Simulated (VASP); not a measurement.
# Settings for MnO: DFT+U run

MnO, Cm (no. 8), 4 atoms in the cell. PBEsol, DFT+U; PAW potentials Mn_pv, O (PBE set). VASP 6.6.1.

Wanted: pressure within 0.5 GPa; gap within 0.02 eV; site moments within 0.02 μB; forces within 0.01 eV/Å.

U: 4 eV on Mn d; Moments started: antiparallel; LDAUTYPE: 2.

POSCAR:
```
MnO
1.0
   -2.9712935166      1.7169813801      0.0000000000
   -0.9866647635     -1.7169813801     -2.8103092467
   -1.9846287531     -3.4339627602      2.8103092467
Mn O
2 2
Direct
    0.0000340000      0.9995680000      0.5002330000
    0.5000340000      0.4995680000      0.0002330000
    0.4999642500      0.0004307500      0.2497667500
    0.9999642500      0.5004307500      0.7497667500
```

The series start from LMAXMIX: 4; Density mixing: linear for magnets; Electronic algorithm: Normal; k-point spacing (1/Å): 0.35; Cutoff (eV): 430; Precision mode: Accurate. Each series keeps the choices made before it, and each single choice may use up half of a tolerance.

## LMAXMIX

| LMAXMIX | Pressure (GPa) | Gap (eV) | Site moments, largest deviation (μB) | Forces, largest deviation (eV/Å) | SCF iterations | Time (s) |
|---|---|---|---|---|---|---|
| 4 | -9.59 | 0.698 | 0.000 | 0.000 | 15 | 20 |
| 2 | -9.59 | 0.698 | 0.000 | 0.000 | 15 | 17 |

Chosen: 4; no other choice that stays within half of the tolerance saves 30 % of the time.

## Density mixing

| Density mixing | Pressure (GPa) | Gap (eV) | Site moments, largest deviation (μB) | Forces, largest deviation (eV/Å) | SCF iterations | Time (s) |
|---|---|---|---|---|---|---|
| linear for magnets | -9.59 | 0.698 | 0.000 | 0.000 | 15 | 20 |
| default | -9.65 | 0.697 | 0.000 | 0.000 | 16 | 18 |
| AMIX 0.2, AMIX_MAG 0.8 | -9.66 | 0.697 | 0.000 | 0.000 | 16 | 19 |

Chosen: linear for magnets.

## Electronic algorithm

| Electronic algorithm | Pressure (GPa) | Gap (eV) | Site moments, largest deviation (μB) | Forces, largest deviation (eV/Å) | SCF iterations | Time (s) |
|---|---|---|---|---|---|---|
| Normal | -9.59 | 0.698 | 0.000 | 0.000 | 15 | 20 |
| Fast | -9.60 | 0.697 | 0.000 | 0.000 | 16 | 20 |
| All | -9.60 | 0.697 | 0.000 | 0.000 | 20 | 22 |
| Damped | -9.62 | 0.698 | 0.000 | 0.000 | 25 | 21 |

Chosen: Normal.

## k-point spacing (1/Å)

| k-point spacing (1/Å) | Pressure (GPa) | Gap (eV) | Site moments, largest deviation (μB) | Forces, largest deviation (eV/Å) | SCF iterations | Time (s) |
|---|---|---|---|---|---|---|
| 0.6 | -9.57 | 0.718 | 0.000 | 0.000 | 16 | 7.3 |
| 0.45 | -9.58 | 0.720 | 0.000 | 0.000 | 15 | 9.6 |
| 0.35 | -9.59 | 0.698 | 0.000 | 0.000 | 15 | 20 |
| 0.27 | -9.58 | 0.707 | 0.000 | 0.000 | 15 | 27 |
| 0.2 (reference) | -9.58 | 0.703 | 0.000 | 0.000 | 15 | 77 |

Chosen: 0.35, the loosest value from which every tighter one stays within half of the tolerance.

## Cutoff (eV)

| Cutoff (eV) | Pressure (GPa) | Gap (eV) | Site moments, largest deviation (μB) | Forces, largest deviation (eV/Å) | SCF iterations | Time (s) |
|---|---|---|---|---|---|---|
| 300 | -34.16 | 0.677 | 0.003 | 0.001 | 15 | 15 |
| 360 | -16.73 | 0.696 | 0.001 | 0.000 | 15 | 15 |
| 430 | -9.59 | 0.698 | 0.000 | 0.000 | 15 | 20 |
| 520 | -7.51 | 0.698 | 0.000 | 0.000 | 16 | 28 |
| 700 (reference) | -7.64 | 0.699 | 0.000 | 0.000 | 15 | 44 |

Chosen: 520.

## Precision mode

| Precision mode | Pressure (GPa) | Gap (eV) | Site moments, largest deviation (μB) | Forces, largest deviation (eV/Å) | SCF iterations | Time (s) |
|---|---|---|---|---|---|---|
| Accurate | -7.51 | 0.698 | 0.000 | 0.000 | 16 | 28 |
| Normal | -7.52 | 0.698 | 0.000 | 0.000 | 16 | 18 |

Chosen: Normal, the fastest of those that stay within half of the tolerance.

## All choices together

| Input | Pressure (GPa) | Gap (eV) | Site moments, largest deviation (μB) | Forces, largest deviation (eV/Å) | Time (s) |
|---|---|---|---|---|---|
| chosen settings | -7.52 | 0.698 | 0.000 | 0.000 | 18 |
| reference settings throughout | -7.67 | 0.704 | 0.000 | 0.000 | 190 |

The tolerance is met.

Values of the reference run: Site moments: 4.535, -4.535, 0, 0 μB.

## The input

INCAR:
```
  PREC = Normal
  ENCUT = 520
  EDIFF = 1E-6
  NELM = 200
  ALGO = Normal
  ISMEAR = 0
  SIGMA = 0.05
  LREAL = F
  LASPH = T
  LMAXMIX = 4
  LORBIT = 11
  LWAVE = F
  LCHARG = F
  GGA = PS
  ISPIN = 2
  MAGMOM = 5 -5 0 0
  ISIF = 2
  AMIX = 0.2
  BMIX = 1E-4
  AMIX_MAG = 0.8
  BMIX_MAG = 1E-4
  LDAU = T
  LDAUTYPE = 2
  LDAUL = 2 -1
  LDAUU = 4 0
  LDAUJ = 0 0
  LDAUPRINT = 1
```

KPOINTS:
```
Automatic mesh
0
Gamma
  6 6 4
  0 0 0
```

Commands:
```
cat potpaw_PBE.64/Mn_pv/POTCAR potpaw_PBE.64/O/POTCAR > POTCAR
mpirun -np 4 vasp_std > vasp.out
```

Limits: this is another structure than the stable one of the compound; the series keep one set of starting moments; the moments are antiparallel here, which needn't be the real order.

The chosen input took VASP 6.6.1 18 s on 4 cores (Intel Xeon 6975P-C (Granite Rapids)), a shared host.

## An input that fails: mixing far too strong

What the run shows: internal error in RAD_INT: RHOPS /= RHOAE If you are not a developer, you should not encounter this problem. Please submit a bug report.

Changes against the starting input:
```
- NELM = 200
- AMIX = 0.2
- BMIX = 0.0001
- AMIX_MAG = 0.8
- BMIX_MAG = 0.0001
+ NELM = 60
+ AMIX = 1.5
+ BMIX = 3
+ AMIX_MAG = 3.0
+ BMIX_MAG = 3
+ IMIX = 1
```
